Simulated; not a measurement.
input.yaml

```yaml
crystal:
  lattice:
    - [0.0, 2.5125686141, 2.5125686141]
    - [2.5125686141, 0.0, 2.5125686141]
    - [2.5125686141, 2.5125686141, 0.0]
  atoms:
    - { symbol: Mn, position: [0.125, 0.125, 0.125], spin: 3.0 }
    - { symbol: Mn, position: [0.875, 0.875, 0.875], spin: -3.0 }
hamiltonian:
  xc: revpbe
  pseudopotentials:
    kind: paw
    paw:
      Mn: "pseudopotentials/Mn.paw"
basis:
  ecutwfc: 420
  fft_grid_basis: typed
kpoints:
  mp_grid: { grid: [11, 11, 11], shift: [0, 0, 0] }
magnetization:
  spin_polarized: true
scf:
  occupations: { method: fermi_dirac, width: 0.05 }
relax:
  max_steps: 60
  f_tol: 0.01
  cell: {}
```

and its output:

```
Engine: dft, aarch64-unknown-linux-gnu
Pseudopotentials: kind: paw
Pseudopotential: Mn, paw, valence charge 15, recommended cutoff 420 eV (normal) 
Functional definition: revPBE
  parameter kappa = 1.245
  parameter beta = 0.06672455060314922
  exchange = pbe_x(kappa = kappa, mu = beta*pi^2/3)
  correlation = pbe_c(beta = beta)
Crystal: 2 atoms, lattice volume = 31.724 Å³
Basis set: ecut = 420 eV, 609 PW (Γ), exchange–correlation on 48×48×48 points (8 copies of the dense FFT grid, shifted against one another)
Bands: 22, of which v1, the nominal top of the filled ones, is band 15 counted from 1 (14 counted from 0)
Symmetry: 24 space group operations
Space group: F-43m (ITA 216), of the structure as read, at distance tolerance 3.2e-5 Å
Magnetic group: BNS 227.130 (UNI 1632), of the structure as read, at distance tolerance 3.2e-5 Å
k-points: 56 of 1331 (time reversal used)
Non-local potential: Mn, projectors of the file, l = 0: 3, l = 1: 2, l = 2: 3, l = 3: 1
PAW form: soft (Blöchl's): semilocal exchange-correlation on the pseudo side does not see the compensation charge
PAW frozen core: Mn, regenerated for the run's functional, and the local potential with it (the file was generated under x = pbe(κ = 0.804, μ = 0.2195149727645171), c = pbe(β = 0.06672455060314922))
PAW one-centre angular grid: Mn, 590 points (default); XC on 64 Gauss nodes
Initial density: superposition of atomic densities (chi_scale 0.1, normalization cell)
Starting moments: Σ|m| = 6 μB on 2 of 2 sites
Starting magnetic order: antiferromagnet; an inversion exchanges its spin sublattices: spin-degenerate at every k-point
Initial wavefunctions: pseudopotential atomic-orbital guess
Functional: x = revpbe(κ = 1.245, μ = 0.2195149727645171), c = pbe(β = 0.06672455060314922)
iter 1 solved again at ethr=1.82e-3 eV; its pass at ethr=3.10e-3 eV (dr2=5.46e-1 eV) is discarded
SCF iter   1: F=—  HF=-7799.548999 eV  |F-HF|=—  |Δ(HF+E_count)|=         —  Δρ=3.24e-2 (↑3.24e-2 ↓3.24e-2)  dr2=5.50e-1  dr2_m=4.60e-2  M=-0.000 μB ∫|m|=5.365 μB  β_m=0.30  ethr=1.82e-3  ⟨swp⟩=1.0  Hψ=12804  notcnv=0
Mixer restart at iter 1: flushing history
spin=Collinear: Kerker preconditioning applied to the charge; magnetization (m = ρ↑ − ρ↓) channel mixes plain (no charge-response kernel on spin).
SCF iter   2: F=—  HF=-7799.951282 eV  |F-HF|=—  |Δ(HF+E_count)|=   4.02e-1  Δρ=1.86e-2 (↑1.86e-2 ↓1.85e-2)  dr2=2.00e-1  dr2_m=1.82e-2  M=0.000 μB ∫|m|=5.371 μB  β_m=0.42  ethr=1.82e-3  ⟨swp⟩=2.1  Hψ=3200  notcnv=0
...
SCF iter   5: F=—  HF=-7801.800839 eV  |F-HF|=—  |Δ(HF+E_count)|=   1.28e-9  Δρ=9.63e-7 (↑9.63e-7 ↓4.71e-7)  dr2=2.79e-10  dr2_m=1.01e-10  M=0.000 μB ∫|m|=5.520 μB  β_m=0.71  ethr=1.00e-12  ⟨swp⟩=2.0  Hψ=3939  notcnv=0
SCF iter   6: F=—  HF=-7801.800839 eV  |F-HF|=—  |Δ(HF+E_count)|=  9.00e-11  Δρ=4.41e-7 (↑1.17e-7 ↓4.41e-7)  dr2=8.76e-11  dr2_m=9.35e-12  M=-0.000 μB ∫|m|=5.520 μB  β_m=0.52  ethr=1.00e-12  ⟨swp⟩=2.2  Hψ=3465  notcnv=0
SCF iter   7: F=—  HF=-7801.800839 eV  |F-HF|=—  |Δ(HF+E_count)|=  1.91e-11  Δρ=3.75e-8 (↑1.75e-8 ↓3.75e-8)  dr2=7.14e-13  dr2_m=6.73e-14  M=-0.000 μB ∫|m|=5.520 μB  β_m=0.75  ethr=1.00e-12  ⟨swp⟩=2.0  Hψ=2759  notcnv=0
SCF iter   8: F=-7801.800839 eV  HF=-7801.800839 eV  |F-HF|=1.82e-12  |Δ(HF+E_count)|=  1.82e-12  Δρ=1.79e-8 (↑1.63e-8 ↓1.79e-8)  dr2=3.68e-13  dr2_m=4.14e-15  M=-0.000 μB ∫|m|=5.520 μB  ethr=1.00e-12  ⟨swp⟩=3.0  Hψ=8742  notcnv=0
SCF 8 converged in 8 iterations: F = -7801.800839 eV  dr2 = 3.68e-13
relax step   8: F+E_penalty+E_count = -7801.80083927 eV  Δ(F+E_penalty+E_count) = -3.065e-5 eV  max|allowed force component| = 2.498e-16 eV/Å  Δτ_max = 0.0000 Å  P = +0.004 GPa  Ω = 36.290 Å³  stress off target by 4.32e-3 GPa  SCF on the basis re-selected at this cell (its energy is not comparable with the rows above)  (8 SCF iters)
basis re-selected at this cell: Δ(F+E_penalty+E_count) = -3.065e-5 eV, ΔP = -0.001 GPa vs the last step (what re-selecting the basis moved, of the pressure what is left beyond the Pulay correction that the steps carried, after the strain that the cell walked since its last selection, with what the two solves' SCF thresholds leave and, on support functions, any second-order correction that the steps lacked; it is no measure of the basis error at this ecutwfc). This SCF's stress stands 4.32e-3 GPa from its target on what of the cell is left free (relax.cell.stress_tol is 5.00e-2 GPa) and its largest allowed force component is 2.50e-16 eV/Å (relax.f_tol is 1.00e-2 eV/Å): within both
SCF converged after 8 iterations
Magnetization: -0.0000 μB (15.0000 up, 15.0000 down)
Absolute magnetization: 5.5204 μB (∫|ρ↑−ρ↓|, with the PAW one-centre terms)
Spin contamination: 2.0344 ħ² per cell (⟨S²⟩ above its minimum at these occupations)
Per-site moments (μB) at R_I (Å): [(2.4801066730610417, 0.9387269165465383), (-2.480106670796045, 0.9387269165465383)]
Free energy (F): -7801.800839 eV
Harris-Foulkes:  -7801.800839 eV  (|F-HF|=1.82e-12)
Internal energy: -7801.795613 eV  (E = F + TS)
E sigma→0 (E₀):  -7801.798226 eV
Entropy (-TS):   -0.005226 eV (-2.613 meV/atom)
Fermi energy:    11.063173 eV
--- Per-component energies (eV) ---
  E_band       = -598.748188
  E_kinetic    = 607.849005
  E_local      = -4677.703172  (includes V_loc(G=0)·N_el)
  E_nonlocal   = 487.206677
  E_hartree    = 1936.676104
  E_xc         = -225.358028
  E_vxc        = -287.842140  (∫ρ·V_xc dr)
  E_paw        = -2609.536932  (= ΣΔE_a)
  E_vpaw       = -601.610695  (= ΣTr[D̂ρ^β])
  E_aug_tail   = -0.000018  (compensation charges beyond the density's cutoff)
  E_ewald      = -3320.858186
  E_core_change = -0.071063  (= ΣΔE_core)
  E_smearing   = -0.005226  (= −TS)
  E_closure    = -0.000000  (closes the sum)
  Σ components = -7801.800839   (vs F -7801.800839, Δ=0.00e0)
--- Forces (eV/Å), atoms counted from 1 ---
  atom   1  Mn     0.00000000    -0.00000000     0.00000000
  atom   2  Mn    -0.00000000     0.00000000    -0.00000000
  max |Σ_I F_I| component: 3.70e-17 eV/Å
--- Stress (GPa, compression-positive) ---
        0.004318       0.000000       0.000000
        0.000000       0.004318       0.000000
        0.000000       0.000000       0.004318
  P = ⅓ Tr σ = 0.0043 GPa (0.043 kbar)
--- Relaxed structure (6 steps of the walk, 6 accepted, 2 SCFs on fresh bases) ---
  F+E_penalty+E_count = -7801.80083927 eV   max|allowed force component| = 2.498e-16 eV/Å   (the final SCF, on the basis selected at the relaxed cell)
  cell:  # Å, volume = 36.2898 Å³
    - [-1.3604548416206625e-32, 2.627753881036079, 2.627753881036079]
    - [2.627753881036079, -1.0248023691973332e-32, 2.627753881036079]
    - [2.627753881036079, 2.627753881036079, -2.4349464871539794e-32]
  atoms:
    - { symbol: Mn, position: [0.12500000000000003, 0.12500000000000003, 0.12500000000000003] }
    - { symbol: Mn, position: [0.875, 0.875, 0.875] }
```

Time and hardware: the revPBE relaxation behind this (2 atoms in its input) took 36 s (wall time) on 2 threads of Arm Neoverse V1. The host was shared, so the time is rough. The program was a development build.
